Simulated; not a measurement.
SnS:

```
CELL_PARAMETERS angstrom
1.85431 -2.65031 0.00000
1.85431 2.65031 0.00000
0.00000 0.00000 5.19418
ATOMIC_POSITIONS crystal
Sn 0.00000 0.00000 0.00000
S 0.50000 0.50000 0.50000
```

The cell was built by a generator and needn't be a form met in nature.

| Item | Value |
| --- | --- |
| Program | unnamed code |
| Task | relaxation of cell and atoms |
| Functional | PBE |
| Dispersion | D3(BJ) |
| Potentials or basis | built-in PAW |
| Cutoff | 420 eV (not typed: the program's choice for these potentials) |
| k mesh | 9 × 9 × 5 |
| Occupations | fermi-dirac, width 0.05 eV |
| Spin | no spin polarisation |

At the start: volume 25.53 Å³/atom.

Task: How do energy, volume and symmetry change on relaxing?

Result: It ends after 18 steps and the volume is 21.42 Å³/atom (-16.1 %); space group Cmmm (No. 65, to 0.05 Å).

Step by step:
| step | energy change (eV) | largest force (eV/Å) | volume (Å³) |
| --- | --- | --- | --- |
| 1 | 0.0000 | 0.0000 | 51.05 |
| 2 | -0.2249 | 0.0000 | 47.07 |
| 3 | -0.3740 | 0.0000 | 44.19 |
| 4 | -0.5364 | 0.0000 | 42.63 |
| 5 | -0.7620 | 0.0000 | 41.82 |
| 6 | -0.9314 | 0.0000 | 42.09 |
| 7 | -1.0241 | 0.0000 | 44.29 |
| 8 | -1.0560 | 0.0000 | 44.91 |
| 9 | -1.0685 | 0.0000 | 44.86 |
| 10 | -1.0777 | 0.0000 | 43.67 |
| 11 | -1.0782 | 0.0000 | 42.93 |
| 12 | -1.0786 | 0.0000 | 43.10 |
| 13 | -1.0787 | 0.0000 | 43.18 |
| 14 | -1.0839 | 0.0000 | 43.18 |
| 15 | -1.0850 | 0.0000 | 43.05 |
| 16 | -1.0852 | 0.0000 | 42.86 |
| 17 | -1.0852 | 0.0000 | 42.84 |
| 18 | -1.0852 | 0.0000 | 42.84 |

Final structure:
```cif
data_structure
_symmetry_space_group_name_H-M 'P 1'
_symmetry_Int_Tables_number 1
_cell_length_a 3.4868
_cell_length_b 3.4868
_cell_length_c 3.5641
_cell_angle_alpha 90.000
_cell_angle_beta 90.000
_cell_angle_gamma 98.648
_cell_volume 42.84
loop_
_atom_site_label
_atom_site_type_symbol
_atom_site_fract_x
_atom_site_fract_y
_atom_site_fract_z
_atom_site_occupancy
Sn1 Sn 0.00000 0.00000 0.00000 1
S1 S 0.50000 0.50000 0.50000 1
```

Caveat: the volume moved by over 15 %; the plane-wave basis is chosen anew once the cell has moved, so the energies of steps on either side of that aren't comparable; pairwise dispersion overbinds metals, which lowers pressure and volume.

Timing: the PBE+D3(BJ) cell relaxation behind this (2 atoms in its input) took 33 s on 2 threads of Arm Neoverse V1, with a peak memory of 0.36 GiB. Launch command: `dft run input.yaml --threads 2 --pin off --max-ram 5632MiB --backend cpu --events-out ev --progress --plain --runs-dir out`. The host was shared with other jobs. The program was a development build.
